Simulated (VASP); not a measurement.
PtRh:

```xyz
2
Lattice="0.0000 2.5833 2.5833 2.5833 0.0000 2.5833 2.5833 2.5833 0.0000" Properties=species:S:1:pos:R:3 pbc="T T T"
Rh    2.5833    2.5833    2.5833
Pt    0.0000    0.0000    0.0000
```

The cell was built by a generator and needn't be a form met in nature.

```yaml
Program: VASP 6.6.1
Task: relaxation of cell and atoms
Functional: vdW-DF-cx
Potentials_or_basis: VASP PAW PBE potentials, release 64 (Rh_pv, Pt)
Cutoff: 600 eV
k_mesh: 9 × 9 × 9
Occupations: fermi-dirac, width 0.05 eV
Spin: no spin polarisation
```

At the start: pressure -6.7 GPa; volume 17.24 Å³/atom.

Task: Where does the relaxation end?

Result: Over 4 steps the energy falls by 13.0 meV/atom and the volume is 16.65 Å³/atom (-3.4 %); space group Fm-3m (No. 225, to 0.05 Å).

The path:
| step | energy change (eV) | largest force (eV/Å) | pressure (GPa) | volume (Å³) |
| --- | --- | --- | --- | --- |
| 1 | 0.0000 | 0.0000 | -6.73 | 34.48 |
| 2 | 0.0956 | 0.0000 | 18.18 | 30.99 |
| 3 | -0.0260 | 0.0000 | -0.17 | 33.32 |
| 4 | -0.0260 | 0.0000 | -0.03 | 33.30 |

Final structure:
```yaml
crystal:
  lattice:
    - [0.00000, 2.55348, 2.55348]
    - [2.55348, 0.00000, 2.55348]
    - [2.55348, 2.55348, 0.00000]
  atoms:
    - { symbol: Rh, position: [0.50000, 0.50000, 0.50000] }
    - { symbol: Pt, position: [0.00000, 0.00000, 0.00000] }
```

Caveat: the PAW data sets were made with another functional, which shifts forces and pressure a little.

Timing: the vdW-DF-cx cell relaxation behind this (2 atoms in its input) took 3.5 min of wall time on one MPI rank of Intel Xeon 6975P-C (Granite Rapids). Command: `mpirun -np 1 vasp_std > vasp.out`. The host was shared, so the time is rough.
